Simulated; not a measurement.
Theory: DFT PBE, scalar-relativistic, plane waves, PAW. Settings: cutoff 420 eV, Γ-centred meshes spaced at most about 0.3 Å⁻¹ (2π included), Gaussian smearing. No spin polarisation.

All energies are static (0 K, no zero-point motion).

Compare these two cells of Cd5Te3Se2, each relaxed at this level.

A. Space group I-4m2 (No. 119), tetragonal, a = 4.564 Å, c = 32.178 Å. Around Cd on a site of symmetry 2mm lie 2 Se at 2.72 Å and 2 Te at 2.84 Å; around Cd on a site of symmetry -4m2 lie 4 Te at 2.85 Å; around Cd on a second site of symmetry 2mm lie 2 Se at 2.72 Å and 2 Te at 2.84 Å; Te on a site of symmetry 2mm is surrounded by 4 Cd at 2.84–2.85 Å; Se is surrounded by 4 Cd at 2.72 Å; 1 more site not described.

B. Space group I-4m2 (No. 119), tetragonal, a = 4.567 Å, c = 32.128 Å. Cd on a site of symmetry 2mm has 2 Se at 2.72 Å and 2 Te at 2.85 Å; Cd on a site of symmetry -4m2 is surrounded by 4 Se at 2.71 Å; Cd on a second site of symmetry 2mm has 4 Te at 2.85 Å; Te on a site of symmetry 2mm has 4 Cd at 2.85 Å; Se has 4 Cd at 2.71–2.72 Å; 1 more site not described.

Question: Which placement of the atoms is lower in energy, and by how much?

Answer: They are level within the accuracy (2 meV/atom apart, with B the lower in these runs). The two share one framework of sites and differ in which element sits where. A has Te and Se ordered on zinc blende sites, space group I-4m2 (No. 119), 33.5 Å³/atom and a gap of 0.43 eV on its mesh; B has Te and Se ordered on zinc blende sites, space group I-4m2 (No. 119), 33.5 Å³/atom and a gap of 0.43 eV. Counting Se or Te atoms around Cd (for each partner element, those within 1.25 times its shortest distance or 1.15 times the sum of covalent radii, where it is the nearest in units of that sum or under 1.3), A and B both have Cd 4. Both come from invented guesses.

These runs have no spin–orbit coupling, which can matter for Te. Kohn–Sham gaps at this level usually fall short of measured ones. The missing spin–orbit coupling can work the other way here. Cells relaxed within their symmetry can be saddle points.
